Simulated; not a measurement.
## Al$_{3}$CrN$_{4}$: computed properties

Level of theory: DFT PBE, scalar-relativistic, plane waves, PAW.

Plane waves to 420 eV, a k mesh through Γ of 14×14×6 on the computed 8-atom cell and Gaussian smearing (0.10 eV); collinear spin from starting moments 0.0 0.0 0.0 2.5 0.0 0.0 0.0 0.0 μB.

The structure is relaxed at this level of theory with its symmetry kept, and needn't be the ground state of this composition.

Space group P4/mmm (No. 123), tetragonal, a = 2.902 Å, c = 8.196 Å. Around Al on a site of symmetry 4mm lie 6 N at 2.04–2.06 Å; Al on a site of symmetry 4/mmm is surrounded by 6 N at 2.02–2.05 Å; Cr has 6 N at 2.05–2.08 Å; N on a site of symmetry 4mm is surrounded by 5 Al at 2.02–2.05 Å and 1 Cr at 2.08 Å; N on a site of symmetry 4/mmm has 6 Al at 2.04–2.05 Å; N on a second site of symmetry 4/mmm is surrounded by 4 Cr at 2.05 Å and 2 Al at 2.06 Å.

| Property | Result |
| --- | --- |
| Volume per atom | 58.2 bohr³ |
| Formation energy from the elements' standard states (uncorrected) | -0.967 eV/atom |
| Kohn–Sham band gap | none (metal) |
| Density of states at the Fermi level | 1.3 states/eV per cell |
| Orbital (Löwdin) character within 0.5 eV of the Fermi level | Cr 3d 76 %, N 2p 20 % |
| Bader charge by site (e) | Al (2 in the cell) 2.48, Al (1 in the cell) 2.48, Cr (1 in the cell) 1.52, N (2 in the cell) -2.33, N (1 in the cell) -2.47, N (1 in the cell) -1.83 |
| Total moment | 2.89 μB per cell |
| Moment by site (μB) | Cr4 2.29 |

Moments started parallel, and an antiferromagnetic order may lie lower.

Only this magnetic start was tried.

Another cell of Al3CrN4 relaxed alike, in P-4m2, lies 50 meV/atom lower, so this cell isn't the stable form at this level.

The cell was found from a structure generator's guess, not taken from experiment. Löwdin shares on free-atom orbitals overweight diffuse shells.

Cost: 3 of the runs behind this (inputs of 8 atoms) needed 5.6 to 7.6 min of wall time each, on one thread of Intel Xeon at 2.5 GHz (Skylake/Cascade Lake). Launch command: `dft run input.yaml --threads 1 --pin off --max-ram 2560MiB --backend cpu --events-out ev --progress --plain --runs-dir out`. The hosts were shared, so the times are rough. The program was a development build.
